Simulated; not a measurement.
The elements of this relaxed trial crystal are hidden behind letters.

```
lattice vectors (Å)
   1.5100    0.8718    4.9785
  -1.5100    0.8718    4.9785
   0.0000   -1.7436    4.9785
fractional positions
X 0.2405 0.2405 0.2405
X 0.7595 0.7595 0.7595
Z 0.5000 0.5000 0.5000
Q 0.0000 0.0000 0.0000
```

Level of theory: DFT PBE, scalar-relativistic, plane waves, PAW. The final run on the 4-atom cell used 420 eV, a Γ-centred 18×18×18 mesh, 0.10 eV smearing and no spin polarisation.

- Space group: R-3m (No. 166)
- Conventional cell: a = 3.020 Å, c = 14.936 Å
- Volume per atom: 9.83 Å³
- Density: 5.31 g/cm³
- Formation energy: −2.11 eV/atom
- Gap on the 18×18×18 mesh of the 4-atom cell: 0 eV (a metal)

Energies are uncorrected and count from the elements' standard states at the same level.

Question: X is a d-block element of period 4, Z is a p-block element of period 2 and Q is a p-block element of period 2. Which elements are they?

Answer: X = Ti, Z = N, Q = O, so the formula is Ti2NO. Density times volume gives a mean mass of 5.31 × 9.83/1.6605 = 31.4 u per atom, and this set has 31.4 u. Around Ti lie 3 N at 2.06 Å, 3 O at 2.23 Å and 3 Ti at 2.81 Å; around N lie 6 Ti at 2.06 Å; O has 6 Ti at 2.23 Å. Swapping N and O leaves the mass as it is, so only the distances can place them.

An odd number of electrons in the primitive cell allows no gap without spin; a larger cell or a magnetic state could open one. A structure relaxed within its symmetry needn't be a true minimum.

Wall time of the runs with 4 atoms in the input, where recorded: PBE single point, 8.9 s; PBE cell relaxation (2 runs), 43 s to 2 min each. They ran on one thread of Intel Xeon Platinum 8375C (Ice Lake). Launch command: `dft run input.yaml --threads 1 --pin off --max-ram 2560MiB --backend cpu --events-out ev --progress --plain --runs-dir out`. Each time covers all that its run computed. The hosts were shared, so the times are rough. The program was a development build.
